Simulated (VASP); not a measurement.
**GeS (strained rocksalt): one r²SCAN single-point calculation in two programs**

```yaml
crystal:
  lattice:
    - [0.03587, 2.69672, 2.69672]
    - [2.69672, 0.03587, 2.69672]
    - [2.73258, 2.73258, 0.00000]
  atoms:
    - { symbol: Ge, position: [0.00000, 0.00000, 0.00000] }
    - { symbol: S, position: [0.50000, 0.50000, 0.50000] }
```

The two codes use different PAW datasets and cutoffs. VASP's cell holds 20 valence electrons and the unnamed code's 20. The unnamed code's stress includes a Pulay correction; VASP's doesn't.

Cutoffs: 520 eV in VASP, 500 eV in the unnamed code. k meshes: 8×8×8 and 8×8×8.

```json
{"": "gap between bands v and c", "VASP": "-0.05 eV (bands overlap: a metal)", "unnamed code": "-0.05 eV (bands overlap: a metal)"}
{"": "least direct gap", "VASP": "0.12 eV", "unnamed code": "0.13 eV"}
{"": "pressure", "VASP": "0.0 GPa", "unnamed code": "0.1 GPa"}
```

Band v is the last that the valence electrons fill when counted band by band, and c is the next. Levels in eV from the top of v, the unnamed code:

```tsv
point	v−1	v	c	c+1
Γ	-3.40	-3.25	4.36	4.40
X	-5.25	-5.25	2.66	5.71
K	-4.54	-3.69	3.39	3.46
L	-3.10	0.00	0.13	0.47
W	-6.62	-1.74	1.09	5.15
```

VASP:

```
point    v−1      v     c   c+1
    Γ  -3.40  -3.25  4.35  4.39
    X  -5.25  -5.25  2.67  5.70
    K  -4.54  -3.69  3.40  3.46
    L  -3.10   0.00  0.12  0.48
    W  -6.62  -1.74  1.09  5.16
```

Run time: the r2SCAN single point behind this (2 atoms in its input) needed 1.8 min on one MPI rank of Intel Xeon 6975P-C. Command: `mpirun -np 1 vasp_std`. The host was shared with other jobs.
